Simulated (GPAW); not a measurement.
Runs of GPAW 26.7.0 on HgS. Symmetry: P-6m2, No. 187, hexagonal system. The conventional cell has a = 3.842 Å, b = 3.842 Å, c = 3.492 Å, α = 90.00°, β = 90.00°, γ = 120.00°. Around Hg (site symmetry -6m2) lie 6 S at 2.82 Å. Around S (site symmetry -6m2) lie 6 Hg at 2.82 Å. The cell was built by a generator and needn't be a form met in nature.

```tsv
level	potentials or basis	eigensolver	pressure (GPa)
BLYP	PAW data sets generated in the run's folder for this functional, pw	davidson	5.5
LDA	the program's PAW data sets (release 1.2.1) made for this functional, pw	-	-5.9
PBE	GPAW PAW data sets (gpaw-data 1.2.1), pw	-	(a)
revPBE	the program's PAW data sets (release 1.2.1) made for this functional, pw	-	2.1
PBEsol	PAW data sets generated in the run's folder for this functional, pw	-	-3.7
RPBE	the program's PAW data sets (release 1.2.1) made for this functional, pw	-	(b)
```

Alike in all rows: task band structure; no spin polarisation; cell as given; k mesh 8 × 8 × 8; cutoff (eV) 600; smearing fermi-dirac 0.05 eV.

**Question.** Fill in the values left out.

**Answer.** (a) 0.3; (b) 2.8.

Wall times with 2 atoms in the input: LDA band structure, 59 s; PBE band structure, 59 s; revPBE band structure, 60 s; RPBE band structure, 61 s; BLYP band structure, 64 s; PBEsol band structure, 66 s. They ran on one thread of Arm Neoverse V1. Each time covers all that its run computed. The hosts were shared, so the times are rough.
